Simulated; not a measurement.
An input (plane waves, PAW) for WC-type LuSb that has something wrong with it:

```yaml
crystal:
  lattice:
    - [4.205856709713, 2.886767392431e-11, 0.0]
    - [-2.102928354882, 3.642378755274, 0.0]
    - [0.0, 0.0, 3.8232439672]
  atoms:
    - { symbol: Lu, position: [-3.700743415525e-17, 0.0, 0.0], spin: 2.0 }
    - { symbol: Sb, position: [0.6666666666667, 0.3333333333333, 0.5] }
basis:
  ecutwfc: 420
  ecutrho_ratio: 4
kpoints:
  mp_grid: { grid: [10, 10, 8] }
hamiltonian:
  xc: pbe
scf:
  occupations: { method: gaussian, width: 0.05 }
  max_iter: 100
output:
  forces: true
  stress: true
```

Launched as:
```sh
dft run input.yaml --threads 2 --pin off --max-ram 2662MiB --backend cpu --events-out ev --progress --plain --runs-dir out
```

Question: What is wrong with it?

Answer: A moment without spin polarisation. Against the sound input: crystal.atoms[0].spin: 2.0 (the cap on iterations is only a precaution).

What the program printed:

```
Error: inconsistent input (magnetization.spin_polarized): false but per-atom `spin:`, `per_species`, `initial_magnetization`, `magnetic_field`, or `spin_locking` is set
```

The input was refused before any iteration. Run time: 0.02 s on 2 threads of Arm Neoverse V2, with other jobs on the host, peak memory 0.03 GiB. The run before the change (PBE, 420 eV, 10×10×8 mesh) gave:

| run | P (GPa) | gap on the mesh (eV) | cell moment (μB) | largest force component (eV/Å) |
| --- | --- | --- | --- | --- |
| sound | 0.0 | metal | – | 0.000 |

This is a trial structure: such lanthanide and actinide compounds mostly take the rock-salt structure.
